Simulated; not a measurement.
## Band gap by rung: wurtzite alloy of ZnO and MgO (18 of 48 Zn sites exchanged), 96 atoms

Calculated with an electronic-structure code (PAW, plane waves). The quasirandom cell (share of MgO: 0.375) was relaxed with PBEsol at the single k point (¼, ¼, ¼) without its symmetry partners (cell lengths and atoms (angles held); 12 s on NVIDIA GB300): a = 9.746 Å, b = 11.256 Å, c = 10.340 Å, α = 90.00°, β = 90.00°, γ = 90.00°. Gaps are single points on those atoms at Γ of the supercell, for fixed nuclei.

Measured:

- Zn0.63Mg0.37O: 4.6 eV, temperature not stated; band gap of film, x = 0.37 (Electrical barriers and their elimination by tuning (Zn,Mg)O composition in Cu(In,Ga)S2: Systematic approach to achieve over 14% power conversion efficiency, 2022)

Question: Estimate the gaps by PBE, r²SCAN, HSE06, HSE06 with spin–orbit coupling, their order, and how far each misses.

Answer: By rung:

| level of theory | gap (eV) | less 4.60 eV measured | wall time, shared host |
| --- | --- | --- | --- |
| PBE | 1.65 | -2.95 | 4.4 s on NVIDIA GB300 |
| r²SCAN | 2.12 | -2.48 | 6.6 s on NVIDIA GB300 |
| HSE06 | 3.39 | -1.21 | 44 s on NVIDIA GB300 |
| HSE06 with spin–orbit coupling | 3.39 | -1.21 | 6.8 min on NVIDIA GB300 |

HSE06 and HSE06 with spin–orbit coupling: nearest, off by 1.21 eV. Films of this composition can hold two phases, and the source doesn't settle which was measured.

Only the rung that names it holds spin–orbit coupling. Temperature, zero-point motion and excitons are missing from all rungs, the cell holds one arrangement of the atoms, and its composition can differ a little from the sample's, whose structure and strain the source doesn't always state; a miss isn't the functional's alone.
